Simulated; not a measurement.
The calculation used an electronic-structure code, DFT PBE, scalar-relativistic, plane waves, PAW. Settings: cutoff 420 eV, Γ-centred meshes spaced at most about 0.3 Å⁻¹, and about 0.25 Å⁻¹ or finer for metals (2π included), Gaussian smearing. No spin polarisation.

Temperature and zero-point effects are left out.

**Question.** Order these relaxed structures of Sc₂InN₃ by energy, lowest first, with the energy over the lowest of them.
A.

```
Sc In N
1.0
     2.94952    1.70291    3.08498
    -2.94952    1.70291    3.08498
     0.00000   -3.40581    3.08498
Sc In N
2 1 3
Direct
  0.70793 0.70793 0.70793
  0.29207 0.29207 0.29207
  0.00000 0.00000 0.00000
  0.00000 0.50000 0.00000
  0.50000 0.00000 0.00000
  0.00000 0.00000 0.50000
```

B.

```
Sc In N
1.0
     3.25108    0.00000    0.00000
    -1.62554    2.81552    0.00000
     0.00000    0.00000    7.86005
Sc In N
2 1 3
Direct
  0.33333 0.66667 0.66526
  0.66667 0.33333 0.33474
  0.00000 0.00000 0.00000
  0.33333 0.66667 0.17677
  0.66667 0.33333 0.82323
  0.00000 0.00000 0.50000
```

**Answer.** B (0 meV/atom), A (779 meV/atom). Forms: B P-3m1; A R-3m. Counting N atoms around In and Sc (those within 1.25 times the shortest such distance or 1.15 times the sum of covalent radii): B has Sc 6, In 6; A has Sc 3, In 6. Both come from invented guesses.

Cells relaxed within their symmetry can be saddle points. Some structure types and database cells were kept out of the candidates from the start, so a known form may be missing.
